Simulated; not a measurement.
# What DFT gives for Sb$_{2}$Os

```
Sb Os
1.0
     5.93960   -0.02046   -0.06988
    -0.02303    6.62286    0.02119
    -0.03778    0.01018    3.13533
Sb Os
4 2
Direct
  0.18493 0.36481 0.98757
  0.82110 0.62960 0.98768
  0.70389 0.13865 0.51343
  0.33996 0.85529 0.52136
  0.01249 0.98680 0.98355
  0.48142 0.50377 0.51894
```

The numbers come from plane-wave PAW DFT: BLYP, with U_eff = 1.01 eV on Os d (all-electron-ortho-atomic projectors), no spin polarisation, 420 eV, 3×3×6 (shifted by 0.5, 0.5, 0 steps) k points, fermi-dirac occupations (width 0.0176 eV). Nothing was relaxed.

(1) What does the stress say?

(2) Which atom feels the largest force, and which way?

(3) Describe some of the short contacts.

(4) What is the band gap?

Origin: a strained cell with displaced atoms, so it need not be a known compound. Caveats: an odd or shifted mesh can miss the band edges, so this level's true gap may be smaller; no spin-orbit coupling, which can shift this gap by tenths of an eV; a Hubbard term without moments, so a magnetic state may lie lower; atoms or cell far from equilibrium; forces of this functional can be a tenth off on these datasets.

Answers

(1) The pressure is 20.8 GPa (compression positive), so with the atoms held at these fractions the cell would first expand; the forces are large, so a full relaxation may end otherwise. The principal stresses 18.5, 19.6, 24.4 GPa differ, so its shape would change too.

(2) The largest is on Os6: 3.37 eV/Å, components (3.02, -1.09, -1.01). It makes 128° with the line to a nearest neighbour, Sb4 at 2.48 Å.

(3) Sb–Os at 2.48 Å: least valence density 0.65 e/Å³ and ELF 0.46 there. Sb–Sb at 2.79 Å: least valence density 0.44 e/Å³ and ELF 0.74 there, a shared, covalent-like contact. These are pseudo-fields; inside the PAW spheres they differ from the all-electron ones.

(4) The gap on the k mesh is 0.57 eV; the mesh may miss the band edges, so the true gap of this level can be smaller.

The run behind this (6 atoms in its input) took 17 s on 2 threads (processor not recorded). The program was a development build.
